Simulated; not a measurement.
# linear Ag chain: how converged is the conductance?, part 3 of 4

Aim: which of lead length, box width, cutoff and smearing moves the conductance, and what does each cost?

DFT PBE, plane waves, PAW; relaxation of a chain's period (the session's first sound run).

So far, conductance of the junction (G₀): step 3 (the open system, lattice sites 14, setting base run) 0.305; step 5 (10 atoms, lattice sites 10) 0.291; step 6 (22 atoms, lattice sites 22) 0.316. Also conductance of the lead as this run defines it (G₀): step 3 1.000.

## (7) Transmission between the leads, box width 5 Å

Level of this step: DFT PBE, plane waves, PAW; transmission of a junction in a chain.

System of this step: linear Ag chain, one atom replaced by O. The cell holds 14 atoms: 13 Ag and 1 O. Its edges and angles: a = 5.000 Å, b = 5.000 Å, c = 35.721 Å, α = 90.0°, β = 90.0°, γ = 90.0°. The structure's axis is c.

From the base run, the box is changed in width: a narrow box couples the chain to its images, a wide one costs plane waves.

File input.yaml:

```yaml
crystal:
  lattice:
    - [5.0, 0.0, 0.0]
    - [0.0, 5.0, 0.0]
    - [0.0, 0.0, 35.7214273302]
  atoms:
    - { symbol: Ag, position: [0.5, 0.5, 0.0] }
    - { symbol: Ag, position: [0.5, 0.5, 0.074272003] }
    - { symbol: Ag, position: [0.5, 0.5, 0.148544006] }
    - { symbol: Ag, position: [0.5, 0.5, 0.222816009] }
    - { symbol: Ag, position: [0.5, 0.5, 0.297088011] }
    - { symbol: Ag, position: [0.5, 0.5, 0.371360014] }
    - { symbol: Ag, position: [0.5, 0.5, 0.445632017] }
    - { symbol: O, position: [0.5, 0.5, 0.5] }
    - { symbol: Ag, position: [0.5, 0.5, 0.554367983] }
    - { symbol: Ag, position: [0.5, 0.5, 0.628639986] }
    - { symbol: Ag, position: [0.5, 0.5, 0.702911989] }
    - { symbol: Ag, position: [0.5, 0.5, 0.777183991] }
    - { symbol: Ag, position: [0.5, 0.5, 0.851455994] }
    - { symbol: Ag, position: [0.5, 0.5, 0.925727997] }
kpoints:
  mp_grid: { grid: [1, 1, 4] }
scf:
  occupations: { method: fermi_dirac, width: 0.05 }
hamiltonian:
  xc: pbe
output:
  transmission:
    e_range: [-2, 2]
    de: 0.035
    kmesh: [1, 1]
    reduced_basis: true
    leads: [[13, 0]]
  write_potential: true
  write_density: true
  volumetric_format: npy
```

Launch:

```console
$ dft run input.yaml --threads 4 --pin off --max-ram 8192MiB --backend cpu --events-out ev --progress --plain --runs-dir out
```

Numbers of over 12 decimals in the logs are rounded to 6 here.

The program printed:

```text
[...]
Crystal: 14 atoms, lattice volume = 893.036 Å³
Basis set: ecut = 420 eV, 17499 PW (Γ)
Bands: 152, of which v1, the nominal top of the filled ones, is band 127 counted from 1 (126 counted from 0)
Symmetry: 16 space group operations
[...]
k-points: 3 of 4
[...]
SCF iter   1: F=—  HF=-99230.433314 eV  |F-HF|=—  |Δ(HF+E_count)|=         —  Δρ=1.83e-2  dr2=1.08e1  ethr=1.77e-3  ⟨swp⟩=6.7  Hψ=1769  notcnv=0  defer=9
[...]
SCF iter  15: F=-99230.252236 eV  HF=-99230.252236 eV  |F-HF|=2.47e-8  |Δ(HF+E_count)|=   2.65e-7  Δρ=1.33e-6  dr2=4.19e-8  ethr=3.95e-11  ⟨swp⟩=14.3  Hψ=1998  notcnv=0
SCF 1 converged in 15 iterations: F = -99230.252236 eV  dr2 = 4.19e-8
[...]
transmission: 45 of 270 steps passed
transmission: 90 of 270 steps passed
[...]
transmission: 270 of 270 steps passed
WARN: The input density's exchange-correlation potential varies sharply where the density is thin. Do not read a vacuum level from v_tot or v_xc, or from such a field of the output density. On a cell that repeats whose density bears no net charge and no dipole along the vacuum's axis use v_es (v_loc + v_h of the components); under efield.dipole_correction with no amplitude use v_es + v_field, which holds any external [...]
SCF converged after 15 iterations
Free energy (F): -99230.252236 eV
[...]
Internal energy: -99230.112998 eV  (E = F + TS)
E sigma→0 (E₀):  -99230.182617 eV
Entropy (-TS):   -0.139238 eV (-9.946 meV/atom)
Fermi energy:    -0.264449 eV
[...]
--- Band table (eV) ---
  k-point 0: bands = [... 123 lower, -0.7573, -0.3342, -0.3342, -0.3067, -0.1168, 0.5615, 0.9605, 1.8776, ... 21 higher]
  k-point 1: bands = [... 123 lower, -0.6760, -0.3867, -0.3342, -0.3342, -0.0278, 0.4671, 1.0673, 1.7572, ... 21 higher]
  k-point 2: bands = [... 123 lower, -0.6076, -0.4643, -0.3342, -0.3342, 0.0565, 0.3740, 1.1763, 1.6377, ... 21 higher]
--- Transmission ---
  basis      : 221 plane waves across, 45 finite elements along
  points     : 1, standing for a mesh of 1 x 1
  unconverged: the k-mesh may be too coarse, since an axis without vacuum has one point: set a kmesh with more there, and mesh_tolerance
[...]
filled         : 6.1 meV over the level at which it is neutral
    channels       : 1.000000e0 a spin
[...]
junction   : crystal 0 to crystal 0, 0.63 to 33.70 Å
    transmission   : 4.781343e-1 a spin
[...]
conductance    : 1.4693e14 S/m² at 300 K (1.4682e14 on every other energy)
[...]
resistance     : 3.5796e-3 Ω µm² beyond half of each lead's own
```

Elapsed: 26 s, on 4 threads of Arm Neoverse V1, shared host; peak memory 1.7 GiB; 97 s of CPU time.

The run finished; it serves as a test, and its numbers are not taken as the result.

The two runs compared:

```
                                                    quantity   this run  sound run  difference
                                energy at zero smearing (eV)  -99230.18  -99223.98       -6.20
transmission at the energy nearest the Fermi level, one spin    0.47813    0.30715       0.171
                        step of the lead's Hamiltonian (meV)       61.6       47.9        13.7
         conductance of the lead as this run defines it (G₀)    0.99999    0.99997      1.6e-5
                            conductance of the junction (G₀)    0.47408    0.30527       0.169
```

The two runs differ clearly in the transmission at the energy nearest the Fermi level, one spin: 0.478 against 0.307.

## (8) The open system, box width 6 Å

From the base run, the box is changed in width: a narrow box couples the chain to its images, a wide one costs plane waves.

The cell differs from the one that the last finished run ended in (a 5.000 → 6.000 Å, b 5.000 → 6.000 Å).

input.yaml: that of step 7 with these lines changed.

```diff
@@ -2,4 +2,4 @@
   lattice:
-    - [5.0, 0.0, 0.0]
-    - [0.0, 5.0, 0.0]
+    - [6.0, 0.0, 0.0]
+    - [0.0, 6.0, 0.0]
     - [0.0, 0.0, 35.7214273302]
```

The program printed:

```text
[...]
Crystal: 14 atoms, lattice volume = 1285.971 Å³
Basis set: ecut = 420 eV, 25051 PW (Γ)
Bands: 152, of which v1, the nominal top of the filled ones, is band 127 counted from 1 (126 counted from 0)
Symmetry: 16 space group operations
[...]
k-points: 3 of 4
[...]
basis      : 317 plane waves across, 45 finite elements along
  points     : 1, standing for a mesh of 1 x 1
[...]
filled         : 5.1 meV under the level at which it is neutral
    channels       : 1.000000e0 a spin
[...]
junction   : crystal 0 to crystal 0, 0.63 to 33.70 Å
    transmission   : 3.531254e-1 a spin
[...]
conductance    : 7.5478e13 S/m² at 300 K (7.5434e13 on every other energy)
[...]
resistance     : 8.6026e-3 Ω µm² beyond half of each lead's own
[key lines of the parts left out:]
SCF converged after 14 iterations
Free energy (F): -99225.758814 eV
Fermi energy:    -1.605273 eV
```

Elapsed: 32 s, on 4 threads; peak memory 2.6 GiB; 2 min of CPU time.

The conductance is 0.351 G₀, with 1 channel a spin open in the lead. The conductance lies +14.9 % from that of the first transmission run. The cell's energy moves by -1.71 eV against the base run, a measure of how much the chain feels its images. The lead's Hamiltonian steps by 53.2 meV, which the program calls too much for a lead.

## (9) Transmission, box width 10 Å

From the base run, the box is changed in width: a narrow box couples the chain to its images, a wide one costs plane waves.

The cell differs from that of the last finished run only in the vacuum's length (a 6.000 → 10.000 Å, b 6.000 → 10.000 Å).

input.yaml: that of step 8 with these lines changed.

```diff
@@ -2,4 +2,4 @@
   lattice:
-    - [6.0, 0.0, 0.0]
-    - [0.0, 6.0, 0.0]
+    - [10.0, 0.0, 0.0]
+    - [0.0, 10.0, 0.0]
     - [0.0, 0.0, 35.7214273302]
```

The program printed:

```text
[...]
Crystal: 14 atoms, lattice volume = 3572.143 Å³
Basis set: ecut = 420 eV, 69907 PW (Γ)
Bands: 152, of which v1, the nominal top of the filled ones, is band 127 counted from 1 (126 counted from 0)
Symmetry: 16 space group operations
[...]
k-points: 3 of 4
[...]
basis      : 877 plane waves across, 45 finite elements along
  points     : 1, standing for a mesh of 1 x 1
[...]
filled         : 11.0 meV under the level at which it is neutral
    channels       : 1.000000e0 a spin
[...]
junction   : crystal 0 to crystal 0, 0.63 to 33.70 Å
    transmission   : 3.043419e-1 a spin
[...]
conductance    : 2.3438e13 S/m² at 300 K (2.3427e13 on every other energy)
[...]
resistance     : 2.9759e-2 Ω µm² beyond half of each lead's own
[key lines of the parts left out:]
SCF converged after 15 iterations
Free energy (F): -99223.738825 eV
Fermi energy:    -3.829423 eV
```

Wall time 2.7 min (4 threads); peak memory 6.6 GiB; 6.2 min of CPU time.

Transmission, one spin against energy, zero at the Fermi level:

```
energy (eV)  transmission, one spin
     -2.000                    1.66
     -1.790                   0.999
     -1.615                       0
     -1.405                       0
     -1.195                       0
     -0.985                  3.2e-4
     -0.810                 0.00529
     -0.600                   0.243
     -0.495                   0.999
     -0.390                   0.507
     -0.215                   0.313
     -0.005                   0.304
      0.205                   0.261
      0.415                   0.213
      0.590                   0.192
      0.800                   0.186
      1.010                   0.191
      1.185                   0.195
      1.395                   0.198
      1.605                   0.198
      1.815                   0.197
```

The conductance is 0.303 G₀, with 1 channel a spin open in the lead. The conductance lies -0.9 % from that of the first transmission run. The cell's energy moves by +0.31 eV against the base run, a measure of how much the chain feels its images. The lead's Hamiltonian steps by 46.2 meV, which the program calls too much for a lead.

## (10) Transmission between the leads, 14 atoms, cutoff 250 eV

From the base run, the cutoff is changed: it sets the number of plane waves, and with it time and memory. Against the base run, the cutoff is 250 eV against 420.

input.yaml: that of step 9 with these lines changed.

```diff
@@ -2,4 +2,4 @@
   lattice:
-    - [10.0, 0.0, 0.0]
-    - [0.0, 10.0, 0.0]
+    - [7.5, 0.0, 0.0]
+    - [0.0, 7.5, 0.0]
     - [0.0, 0.0, 35.7214273302]
@@ -36 +36,3 @@
   volumetric_format: npy
+basis:
+  ecutwfc: "250 eV"
```

The program printed:

```text
Warning: basis.ecutwfc = 250 eV is below the records' recommended 420 eV, and the density's cutoff is lower with it unless basis.ecutrho_ratio is high enough to keep the records' density cutoff: compare with a run at a higher cutoff
Warning: basis.ecutrho_ratio 4 (ecutrho = 1000 eV, dense FFT grid 40×40×192): the grid does not resolve the core-correction charge of O (measure 0.09 e/Å^2.5); warned from 0.08. The energy and each atom's force then go with where the atoms sit on the grid: [figures from the program's tests cut] If this deck is also warned that a cutoff or its ratio is below what is recommended, mend that before anything below. First try basis.xc_grid, which is 1 on this run (the dense grid itself), where it is not refused (2, then 3). Above 1 the core-correction charge is laid on the exchange–correlation grid, and this warning is never given, whether or not the level is enough: [rest of the remark cut]
[...]
Crystal: 14 atoms, lattice volume = 2009.330 Å³
Basis set: ecut = 250 eV, 18105 PW (Γ)
Bands: 152, of which v1, the nominal top of the filled ones, is band 127 counted from 1 (126 counted from 0)
Symmetry: 16 space group operations
[...]
k-points: 3 of 4
[...]
SCF iter   1: F=—  HF=-99206.217793 eV  |F-HF|=—  |Δ(HF+E_count)|=         —  Δρ=1.38e-2  dr2=3.00e0  ethr=1.77e-3  ⟨swp⟩=7.3  Hψ=1895  notcnv=0  defer=2
[...]
SCF iter  15: F=-99205.630176 eV  HF=-99205.630176 eV  |F-HF|=1.16e-8  |Δ(HF+E_count)|=   1.16e-7  Δρ=1.06e-6  dr2=3.43e-8  ethr=3.95e-11  ⟨swp⟩=11.7  Hψ=1567  notcnv=0
SCF 1 converged in 15 iterations: F = -99205.630176 eV  dr2 = 3.43e-8
[...]
transmission: 35 of 210 steps passed
transmission: 70 of 210 steps passed
[...]
transmission: 210 of 210 steps passed
[...]
SCF converged after 15 iterations
Free energy (F): -99205.630176 eV
[...]
Internal energy: -99205.496903 eV  (E = F + TS)
E sigma→0 (E₀):  -99205.563540 eV
Entropy (-TS):   -0.133273 eV (-9.520 meV/atom)
Fermi energy:    -2.794440 eV
[...]
--- Band table (eV) ---
  k-point 0: bands = [... 123 lower, -3.2279, -2.8812, -2.8812, -2.8103, -2.5747, -1.9245, -1.4987, -0.6016, ... 21 higher]
  k-point 1: bands = [... 123 lower, -3.1621, -2.8839, -2.8839, -2.8708, -2.5051, -2.0066, -1.4049, -0.7136, ... 21 higher]
  k-point 2: bands = [... 123 lower, -3.1103, -2.9296, -2.8807, -2.8807, -2.4363, -2.0853, -1.3076, -0.8237, ... 21 higher]
--- Transmission ---
  basis      : 293 plane waves across, 35 finite elements along
  points     : 1, standing for a mesh of 1 x 1
[...]
filled         : 1.2 meV over the level at which it is neutral
    channels       : 1.000000e0 a spin
[...]
junction   : crystal 0 to crystal 0, 0.63 to 33.70 Å
    transmission   : 1.987987e-1 a spin
[...]
conductance    : 2.7215e13 S/m² at 300 K (2.7206e13 on every other energy)
[...]
resistance     : 2.9484e-2 Ω µm² beyond half of each lead's own
```

Wall time 30 s (4 threads); peak memory 1.9 GiB.

The run finished; it serves as a test, and its numbers are not taken as the result.

The two runs compared:

```
                                                    quantity   this run  sound run  difference
                                energy at zero smearing (eV)  -99205.56  -99223.98        18.4
transmission at the energy nearest the Fermi level, one spin    0.19880    0.30715      -0.108
                        step of the lead's Hamiltonian (meV)       46.6       47.9       -1.30
                            conductance of the junction (G₀)    0.19758    0.30527      -0.108
```

The two runs differ clearly in the conductance of the junction: 0.198 G₀ against 0.305 G₀.

## (11) Transmission, 14 atoms, cutoff 330 eV

From the base run, the cutoff is changed: it sets the number of plane waves, and with it time and memory. Against the base run, the cutoff is 330 eV against 420.

input.yaml: that of step 10 with these lines changed.

```diff
@@ -37,2 +37,2 @@
 basis:
-  ecutwfc: "250 eV"
+  ecutwfc: "330 eV"
```

The program printed:

```text
[...]
Crystal: 14 atoms, lattice volume = 2009.330 Å³
Basis set: ecut = 330 eV, 27337 PW (Γ)
Bands: 152, of which v1, the nominal top of the filled ones, is band 127 counted from 1 (126 counted from 0)
Symmetry: 16 space group operations
[...]
k-points: 3 of 4
[...]
basis      : 385 plane waves across, 40 finite elements along
  points     : 1, standing for a mesh of 1 x 1
[...]
filled         : 8.1 meV under the level at which it is neutral
    channels       : 1.000000e0 a spin
[...]
junction   : crystal 0 to crystal 0, 0.63 to 33.70 Å
    transmission   : 2.958784e-1 a spin
[...]
conductance    : 4.0503e13 S/m² at 300 K (4.0483e13 on every other energy)
[...]
resistance     : 1.7430e-2 Ω µm² beyond half of each lead's own
[key lines of the parts left out:]
SCF converged after 16 iterations
Free energy (F): -99223.644972 eV
Fermi energy:    -2.805318 eV
```

Wall time 38 s (4 threads); peak memory 2.7 GiB.

The conductance is 0.294 G₀, with 1 channel a spin open in the lead. The conductance lies -3.7 % from that of the first transmission run. The lead's Hamiltonian steps by 48.1 meV, which the program calls too much for a lead.

Between step 3 and this run (cutoff 330 eV) the value for the conductance of the junction moves from 0.305 G₀ to 0.294 G₀ (-4 %).

## (12) The open system, 14 atoms, cutoff 550 eV

From the base run, the cutoff is changed: it sets the number of plane waves, and with it time and memory. Against the base run, the cutoff is 550 eV against 420.

input.yaml: that of step 11 with these lines changed.

```diff
@@ -37,2 +37,2 @@
 basis:
-  ecutwfc: "330 eV"
+  ecutwfc: "550 eV"
```

The program printed:

```text
[...]
Crystal: 14 atoms, lattice volume = 2009.330 Å³
Basis set: ecut = 550 eV, 58889 PW (Γ)
Bands: 152, of which v1, the nominal top of the filled ones, is band 127 counted from 1 (126 counted from 0)
Symmetry: 16 space group operations
[...]
k-points: 3 of 4
[...]
basis      : 657 plane waves across, 51 finite elements along
  points     : 1, standing for a mesh of 1 x 1
[...]
filled         : 8.5 meV under the level at which it is neutral
    channels       : 1.000000e0 a spin
[...]
junction   : crystal 0 to crystal 0, 0.63 to 33.70 Å
    transmission   : 3.072090e-1 a spin
[...]
conductance    : 4.2058e13 S/m² at 300 K (4.2037e13 on every other energy)
[...]
resistance     : 1.6517e-2 Ω µm² beyond half of each lead's own
[key lines of the parts left out:]
SCF converged after 15 iterations
Free energy (F): -99224.082827 eV
Fermi energy:    -2.806408 eV
```

Wall time 74 s (4 threads); peak memory 5.6 GiB.

The conductance is 0.305 G₀, with 1 channel a spin open in the lead. The conductance lies +0.0 % from that of the first transmission run. The lead's Hamiltonian steps by 47.9 meV, which the program calls too much for a lead.

## (13) The open system, smearing width 0.2 eV

From the base run, the smearing is changed: with few k-points along the long cell it bears on where the Fermi level falls and on how levels near it are filled.

input.yaml: that of step 12 with these lines changed.

```diff
@@ -23,3 +23,3 @@
 scf:
-  occupations: { method: fermi_dirac, width: 0.05 }
+  occupations: { method: fermi_dirac, width: 0.2 }
 hamiltonian:
@@ -36,3 +36 @@
   volumetric_format: npy
-basis:
-  ecutwfc: "550 eV"
```

The program printed:

```text
band count auto-derived: 170 (N_el = 253.0; filled up to band 127; 152 by the electrons, moments and atoms)
[...]
Crystal: 14 atoms, lattice volume = 2009.330 Å³
Basis set: ecut = 420 eV, 39255 PW (Γ)
Bands: 170, of which v1, the nominal top of the filled ones, is band 127 counted from 1 (126 counted from 0)
Symmetry: 16 space group operations
[...]
k-points: 3 of 4
[...]
SCF iter   1: F=—  HF=-99224.778530 eV  |F-HF|=—  |Δ(HF+E_count)|=         —  Δρ=3.08e-3  dr2=2.78e0  ethr=1.77e-3  ⟨swp⟩=10.3  Hψ=2604  notcnv=0  defer=5
[...]
SCF iter  10: F=-99224.676933 eV  HF=-99224.676933 eV  |F-HF|=9.33e-9  |Δ(HF+E_count)|=   2.21e-7  Δρ=1.47e-6  dr2=3.76e-8  ethr=3.95e-11  ⟨swp⟩=18.0  Hψ=2973  notcnv=0
SCF 1 converged in 10 iterations: F = -99224.676933 eV  dr2 = 3.76e-8
[...]
transmission: 45 of 270 steps passed
transmission: 90 of 270 steps passed
[...]
transmission: 270 of 270 steps passed
[...]
SCF converged after 10 iterations
Free energy (F): -99224.676933 eV
[...]
Internal energy: -99223.512156 eV  (E = F + TS)
E sigma→0 (E₀):  -99224.094545 eV
Entropy (-TS):   -1.164777 eV (-83.198 meV/atom)
Fermi energy:    -2.719037 eV
[...]
--- Band table (eV) ---
  k-point 0: bands = [... 123 lower, -3.2313, -3.0412, -3.0412, -2.8311, -2.5824, -1.9499, -1.5313, -0.6448, ... 39 higher]
  k-point 1: bands = [... 123 lower, -3.1801, -3.0412, -3.0412, -2.8881, -2.5151, -2.0313, -1.4373, -0.7523, ... 39 higher]
  k-point 2: bands = [... 123 lower, -3.1318, -3.0412, -3.0412, -2.9438, -2.4468, -2.1111, -1.3409, -0.8588, ... 39 higher]
--- Transmission ---
  basis      : 497 plane waves across, 45 finite elements along
  points     : 1, standing for a mesh of 1 x 1
[...]
filled         : 45.8 meV over the level at which it is neutral
    channels       : 1.000000e0 a spin
[...]
junction   : crystal 0 to crystal 0, 0.63 to 33.70 Å
    transmission   : 2.512873e-1 a spin
[...]
conductance    : 3.4529e13 S/m² at 300 K (3.4520e13 on every other energy)
[...]
resistance     : 2.1701e-2 Ω µm² beyond half of each lead's own
```

Elapsed: 51 s, on 4 threads; peak memory 4.1 GiB.

The run finished; it serves as a test, and its numbers are not taken as the result.

Side by side:

```
                                                    quantity   this run  sound run  difference
                                energy at zero smearing (eV)  -99224.09  -99223.98      -0.115
transmission at the energy nearest the Fermi level, one spin    0.25129    0.30715     -0.0559
                        step of the lead's Hamiltonian (meV)        7.9       47.9         -40
                            conductance of the junction (G₀)    0.25068    0.30527     -0.0546
```

One result that differs is the step of the lead's Hamiltonian, 7.9 meV against 47.9 meV.

(Part 3 of 4 ends here.)

[Logs are printed without paths, hosts, clocks, repeated set-up lines and the standing remarks that a program may print on its own settings, such as how far it seeks lower states.]

[Hosts, paths, dates, database ids (printed as entryN), source tags and the programs' standing remarks are cut or masked in the printed files.]
